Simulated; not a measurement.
# Notes on CdCuHgO$_{2}$

```
Cd Hg O Cu
1.0
     3.08054    1.81676    0.00226
     3.06877   -1.79654   -0.01356
     0.14511   -0.02649   -6.12644
Cd Hg O Cu
1 1 2 1
Cartesian
  6.1153 0.0058 -0.0451
  3.0879 -0.0243 -3.0812
  2.0452 -0.0206 -1.2466
  4.1755 -0.0677 -4.8566
  4.9154 -0.3886 -1.9009
```

The numbers come from plane-wave PAW DFT: PBE, with U = 1.81 eV and J = 0.55 eV on Cu d (all-electron-ortho-atomic projectors), collinear spin, 420 eV, 6×6×3 Γ-centred k points, fermi-dirac occupations (width 0.1 eV). Nothing was relaxed.

The state carries no moments; the state need not be the lowest.

Task: Metal or insulator?

Result: It is a metal, with about 2.1 states/eV a cell as the mean within 0.25 eV of the Fermi level, mostly O p (37 %) and Cu s (14 %).

Task: What does the stress say?

Result: The pressure is 40.8 GPa (compression positive), so with the atoms held at these fractions the cell would first expand; the forces are large, so a full relaxation may end otherwise. The principal stresses 25.7, 39.0, 57.7 GPa differ, so its shape would change too.

Task: Which atom feels the largest force, and which way?

Result: The largest is on O3: 9.69 eV/Å, components (-0.21, -8.13, 5.27). It makes 168° with the line to a nearest neighbour, Cu5 at 1.58 Å, pointing away from it.

Task: Describe some of the short contacts.

Result: O–Cu at 1.58 Å: least valence density 1.73 e/Å³ and ELF 0.36 there. Hg–O at 2.08 Å: least valence density 0.75 e/Å³ and ELF 0.27 there. Hg–Cu at 2.21 Å: least valence density 0.71 e/Å³ and ELF 0.21 there. These are pseudo-fields; inside the PAW spheres they differ from the all-electron ones.

Origin: a cell with a point defect, so it need not be a known compound. Caveats: an odd electron count with no moments left, so an order that this cell can't hold may lie lower; the k mesh is coarse if the cell is a metal; atoms or cell far from equilibrium.

Run time: the run behind this (5 atoms in its input) took 1.8 min on one thread (processor not recorded). The command was `dft run input.yaml --threads 1 --pin off --max-ram 2560MiB --backend cpu --events-out ev --progress --plain --runs-dir out`. The program was a development build.
